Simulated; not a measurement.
Below is a relaxed structure of AlB₃As₄. The cell was found from a structure generator's guess, not taken from experiment.

All numbers below come from DFT PBE, scalar-relativistic, plane waves, PAW. Cutoff 420 eV, Γ-centred mesh, Gaussian smearing, no spin polarisation.

```cif
data_structure
_symmetry_space_group_name_H-M 'P 1'
_symmetry_Int_Tables_number 1
_cell_length_a 5.0665
_cell_length_b 5.0665
_cell_length_c 5.0665
_cell_angle_alpha 90.000
_cell_angle_beta 90.000
_cell_angle_gamma 90.000
_cell_volume 130.05
loop_
_atom_site_label
_atom_site_type_symbol
_atom_site_fract_x
_atom_site_fract_y
_atom_site_fract_z
_atom_site_occupancy
Al1 Al 0.00000 0.00000 0.00000 1
B1 B 0.00000 0.50000 0.50000 1
B2 B 0.50000 0.00000 0.50000 1
B3 B 0.50000 0.50000 0.00000 1
As1 As 0.26641 0.26641 0.73359 1
As2 As 0.26641 0.73359 0.26641 1
As3 As 0.73359 0.26641 0.26641 1
As4 As 0.73359 0.73359 0.73359 1
```

The zero of energy is the elements' standard structures at the same level; no fitted shifts are applied.

**Question.** Find its symmetry and describe it.

**Answer.** P-43m (No. 215), with Al and B ordered on zinc blende sites. Conventional cell: a = 5.066 Å. Around Al lie 4 As at 2.34 Å; around B lie 4 As at 2.15 Å; As has 3 B at 2.15 Å and 1 Al at 2.34 Å.

**Question.** How far does it lie from the elements in energy?

**Answer.** +0.069 eV/atom. A positive value: parting into the elements would lower its energy.

**Question.** Is it a metal?

**Answer.** No, the gap on the 6×6×6 mesh is 0.84 eV.

The last run used a 6×6×6 mesh for its 8-atom cell and Gaussian smearing of 0.02 eV. Kohn–Sham gaps at this level usually fall short of measured ones. The reference form of As is held partly by dispersion forces, which this level lacks. Symmetry constrained the relaxation, so the result can be a saddle point. Another cell of AlB3As4 relaxed alike, in P-4m2, lies 66 meV/atom lower, so this cell isn't the stable form at this level.

Wall-clock times with 8 atoms in the input, where recorded: PBE single point, 2.1 s; PBE cell relaxation (3 runs), 8.9 to 43 s each. They ran on one thread of AMD EPYC 9R45 (Zen 5). Launch command: `dft run input.yaml --threads 1 --pin off --max-ram 2560MiB --backend cpu --events-out ev --progress --plain --runs-dir out`. This isn't a like-for-like benchmark. The hosts were shared with other jobs. The program was a development build.
